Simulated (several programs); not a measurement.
Many methods on one cell: BeSnSb₂ (ordering on wurtzite)

BeSnSb₂ as one 4-atom ordering (P3m1) on the wurtzite lattice, relaxed with r2SCAN in the unnamed code, was computed with several methods. Space group P3m1 (No. 156), trigonal; conventional cell a = 4.276 Å, c = 7.163 Å, 28.36 Å³ an atom. Be is surrounded by 4 Sb at 2.51–2.57 Å; Sn is surrounded by 4 Sb at 2.80–2.82 Å; Sb is surrounded by 1 Be at 2.57 Å and 3 Sn at 2.82 Å; Sb is surrounded by 3 Be at 2.51 Å and 1 Sn at 2.80 Å. These are computed values for a spin-unpolarised cell that may be hypothetical; none is a measurement.

Space group P3m1 (No. 156). a = 4.276 Å, b = 4.276 Å, c = 7.163 Å, α = 90.00°, β = 90.00°, γ = 120.00°

| atom | site | symmetry | x | y | z |
| --- | --- | --- | --- | --- | --- |
| Be | 1b | 3m. | 0.3333 | 0.6667 | 0.9759 |
| Sn | 1c | 3m. | 0.6667 | 0.3333 | 0.5247 |
| Sb | 1b | 3m. | 0.3333 | 0.6667 | 0.3342 |
| Sb | 1c | 3m. | 0.6667 | 0.3333 | 0.9152 |

Gaps and times are for a single point on this cell; volume and bulk modulus come from each method's own relaxation or energy curve at fixed shape, which is too stiff where a cell has free coordinates or axes. Times are rough, from shared hosts (Arm Neoverse V1), and each method has its own mesh and cell size. A double dagger marks a value from a curve with shape and coordinates held. PM6 (MOPAC), PM7 (MOPAC), GFN1-xTB (tblite) treat a cluster of cells at its zone centre, which samples few k points: where these miss a band edge, the gap comes out too large for that reason alone. Gaps from k meshes are read at a limited set of points (mesh, symmetry points, PBE's band edges), so each method's own least gap may be somewhat smaller. xTB and the PM methods were fitted mostly to molecules, and can miss a solid's gap by electronvolts. Minimal bases can be far off for gaps. Times of the plane-wave rungs are withheld (a dash), since they come from other jobs, hosts and meshes; the meshes of hybrids and Hartree-Fock don't converge their gaps to the digits shown. d marks a direct gap, i an indirect one (no mark: not told apart), a dash a value that wasn't computed or didn't pass its checks.

```tsv
method	kind	gap (eV)	own volume (Å³/atom)	bulk modulus (GPa)	atoms computed	processor time
PBEsol	semilocal	–	27.64	–	4	–
light PBE (260 eV, its own mesh)	light plane-wave	overlap 0.11	–	–	4	3.3 s
GFN1-xTB (tblite)	tight binding	0	26.78‡	68‡	cluster	–
PM7 (MOPAC)	semi-empirical	3.85	26.82‡	101‡	cluster	–
PBE/SZV (CP2K)	small basis	0.02	–	–	4	–
PBE/single zeta (GPAW)	small basis	overlap 0.06	–	–	4	–
PM6 (MOPAC)	semi-empirical	3.59	–	–	cluster	–
PBE/DZVP (CP2K)	small basis	overlap 0.10	–	–	4	–
PBE	semilocal	overlap 0.12	28.84	48‡	4	–
LDA	semilocal	overlap 0.19	26.91	–	4	–
r2SCAN	semilocal	0	28.36	53‡	4	–
PBE+SOC	semilocal	overlap 0.07	–	–	4	–
PBE0	hybrid	0.67 d	–	–	4	–
HSE06	hybrid	0.13 d	28.02	–	4	–
```

Against HSE06 (0.13 eV) and with closed or daggered gaps left aside, the nearest gap at the points sampled is that of PBE/SZV (CP2K) (-0.11 eV) and the farthest that of PM7 (MOPAC) (+3.72 eV). HSE06 is only a yardstick of convenience, and nearness to it can be luck.

Volumes against r2SCAN's: PBEsol -2.5 %, PBE +1.7 %, LDA -5.1 %, HSE06 -1.2 %.

Runs without a result: GFN2-xTB (tblite) (single point).

With PBE and r2SCAN the bands overlap or touch, or nearly. Semilocal functionals can close a real gap, so this doesn't show a metal; small gaps of other methods may in turn close between the points read or with spin-orbit coupling, and the solid may be a semimetal.

Only the rows marked +SOC include spin-orbit coupling.
